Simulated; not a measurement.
Formation energy of ScAu2

```
CELL_PARAMETERS angstrom
-1.78402 1.78402 4.41106
1.78402 -1.78402 4.41106
1.78402 1.78402 -4.41106
ATOMIC_POSITIONS crystal
Sc 0.00000 0.00000 0.00000
Au 0.66298 0.66298 0.00000
Au 0.33702 0.33702 0.00000
```

The cell comes from a relaxation on PAW files under the same functional, begun from a database entry that needn't be the ground state.

Level of theory: DFT with PBE, scalar-relativistic, in the program; a Γ-centred 14×14×14 k mesh, Fermi–Dirac smearing of 0.05 eV, no spin polarisation. LAPW: all electrons, basis error target 0.5 meV/atom; PAW: frozen-core files, cutoff 420 eV.

The elements are taken as Au fcc, Sc hcp, each relaxed on PAW files under the same functional and computed by the same method as the compound; zero-point and thermal terms are left out.

Spin–orbit coupling is left out, which matters for the heavy atoms.

(1) What is the formation energy by LAPW, and how far do the other methods lie from it?

(2) Give the LAPW value for one formula unit in kJ/mol.

## Answers

(1) -0.832 eV/atom; PAW +0.4 meV/atom. The compound is bound against these elements; other compounds of the system weren't compared.

(2) -0.832 eV/atom × 3 atoms × 96.485 kJ/(mol·eV) = -240.8 kJ/mol, at zero temperature and without zero-point motion.

Cost: of two timed runs behind this (inputs of 3 atoms), the shorter took 9.4 s of wall time and the longer 2.2 min, on 2 threads of Arm Neoverse V2. Launch command: `dft run input.yaml --threads 2 --pin off --max-ram 6144MiB --backend cpu --events-out ev --progress --plain --runs-dir out`. The hosts were shared with other jobs. The program was a development build.
